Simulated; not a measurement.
**KBiTe₂ in the NaFeO2-type structure**

Method: PBEsol, scalar-relativistic; no spin polarisation; PAW, 420 eV, Γ-centred 8×8×8 mesh, 0.05 eV Gaussian smearing; PAW files: the program's generated set soft_2.

```
CELL_PARAMETERS angstrom
2.25340 1.30100 8.18930
-2.25340 1.30100 8.18930
0.00000 -2.60200 8.18930
ATOMIC_POSITIONS crystal
K 0.50000 0.50000 0.50000
Bi 0.00000 0.00000 0.00000
Te 0.26213 0.26213 0.26213
Te 0.73787 0.73787 0.73787
```

The structure was built from a prototype; whether the compound forms in it isn't claimed.

The cell above was scaled in volume, and shape and atoms were relaxed at each volume within its symmetry. Energies are counted from the cell above.

| V (Å³/atom) | ΔE (meV/atom) | P (GPa) | gap on the mesh (eV) |
| --- | --- | --- | --- |
| 34.57 | ? | ? | ? |
| 35.29 | 1.3 | 0.59 | 1.15 |
| 36.01 | 0.0 | 0.00 | 1.11 |
| 36.73 | 1.2 | -0.53 | 1.07 |
| 37.45 | 4.6 | -0.99 | 1.03 |

Q: Fill in the withheld row.

A: ΔE (meV/atom): 5.3, P (GPa): 1.24, gap on the mesh (eV): 1.19.

Q: What do the points give for the equilibrium volume, the bulk modulus and its pressure derivative (third-order Birch–Murnaghan)?

A: V0 = 36.01 Å³/atom, B0 = 28 GPa, B0′ = 4.8.

B0·V0 = 27.5 GPa × 36.01 Å³ = 6.18 eV/atom sets the scale: near the minimum ΔE ≈ ½ B0 V0 x², with x = V/V0 − 1, and a pressure of 0.28 GPa squeezes the volume by about 1 %. At the ends of the curve: x = −4.0 % predicts 4.9 meV/atom and the run gives 5.3; x = +4.0 % predicts 5.0 meV/atom and the run gives 4.6. The curve is steeper than the parabola on the compressed side and flatter on the expanded side: the bulk modulus rises with pressure.

Semilocal functionals underestimate band gaps, commonly by a third or more. No spin–orbit coupling, a notable omission for heavy elements.

Wall times with 4 atoms in the input, where recorded: PBEsol fixed-volume relaxation (4 runs), 23 to 25 s each; PBEsol single point, 30 s. They ran on 4 threads (processor not recorded). This isn't a like-for-like benchmark. The program was a development build.
